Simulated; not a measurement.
All numbers below come from DFT PBE, scalar-relativistic, plane waves, PAW. Settings: cutoff 420 eV, Γ-centred meshes spaced at most about 0.3 Å⁻¹, and about 0.25 Å⁻¹ or finer for metals (2π included), Gaussian smearing. Collinear spin in cells that started with moments and kept them past the coarse steps, no spin elsewhere.

Each of these unrelaxed guesses is relaxed in cell and atoms within its symmetry. A guess keeps its type if space group and coordination stay and the shape of the cell changes little (axis ratios within about 15 %, angles within 6°); the volume may change.

1. TaH3Br2 (collinear spin from parallel moments)

Space group P4/mmm (No. 123). a = 3.458 Å, b = 3.458 Å, c = 10.949 Å, α = 90.00°, β = 90.00°, γ = 90.00°
```
atom  site  symmetry       x       y       z
  Ta    1a     4/mmm  0.0000  0.0000  0.0000
   H    2h       4mm  0.5000  0.5000  0.1787
   H    1d     4/mmm  0.5000  0.5000  0.5000
  Br    2g       4mm  0.0000  0.0000  0.3334
```

2. In2Te2S

Space group I4/mmm (No. 139). a = 4.697 Å, b = 4.697 Å, c = 12.657 Å, α = 90.00°, β = 90.00°, γ = 90.00°
```tsv
atom	site	symmetry	x	y	z
In	4e	4mm	0.0000	0.0000	0.3750
Te	4d	-4m2	0.0000	0.5000	0.2500
S	2a	4/mmm	0.0000	0.0000	0.0000
```

3. SnH5

Space group F-43m (No. 216). a = 6.102 Å, b = 6.102 Å, c = 6.102 Å, α = 90.00°, β = 90.00°, γ = 90.00°
```json
{"atom": "Sn", "site": "4d", "symmetry": "-43m", "x": "0.2500", "y": "0.2500", "z": "0.7500"}
{"atom": "H", "site": "16e", "symmetry": ".3m", "x": "0.1550", "y": "0.3450", "z": "0.1550"}
{"atom": "H", "site": "4a", "symmetry": "-43m", "x": "0.0000", "y": "0.0000", "z": "0.0000"}
```

**Question.** Which keep their type?

**Answer.** Guess 3 keeps its type.

| guess | kept | start group | end group | V start (Å³/atom) | V end | b/a and c/a, end over start | nearest neighbours start | nearest neighbours end |
| --- | --- | --- | --- | --- | --- | --- | --- | --- |
| 1 | no | P4/mmm | P4/mmm | 21.8 | 16.3 | 1.00, 1.15 | Br 8, H 8/12, Ta 12 | Br 9, H 1/4, Ta 8 |
| 2 | no | I4/mmm | I4/mmm | 27.9 | 29.4 | 1.00, 0.51 | In 5, S 16, Te 4 | In 1, S 2, Te 4 |
| 3 | yes | F-43m | F-43m | 9.5 | 6.9 | 1.00, 1.00 | H 3/16, Sn 16 | H 3/16, Sn 16 |

Neighbours count within 15 % of an atom's shortest distance; end groups are read at 0.02 Å (0.05 Å in metals).

No dispersion correction is applied, so the spacing and binding between layers, chains or molecules are poorly described (TaH3Br2 P4/mmm). Spin–orbit coupling, which can matter for Ta and Te, is left out. A magnetic state wasn't ruled out in cells without spin, among them SnH5 F-43m. The magnetic state reached may not be the lowest. Cells relaxed within their symmetry can be saddle points.

In counts of neighbours, a slash parts the counts of unlike sites.

Timing: 3 of the runs behind this (PBE cell relaxation; inputs of 5 to 6 atoms) needed 42 s to 5.9 min of wall time each, on one thread of Intel Xeon at 2.5 GHz (Skylake/Cascade Lake). Launch command: `dft run input.yaml --threads 1 --pin off --max-ram 2560MiB --backend cpu --events-out ev --progress --plain --runs-dir out`. The hosts were shared, and the program was a development build.
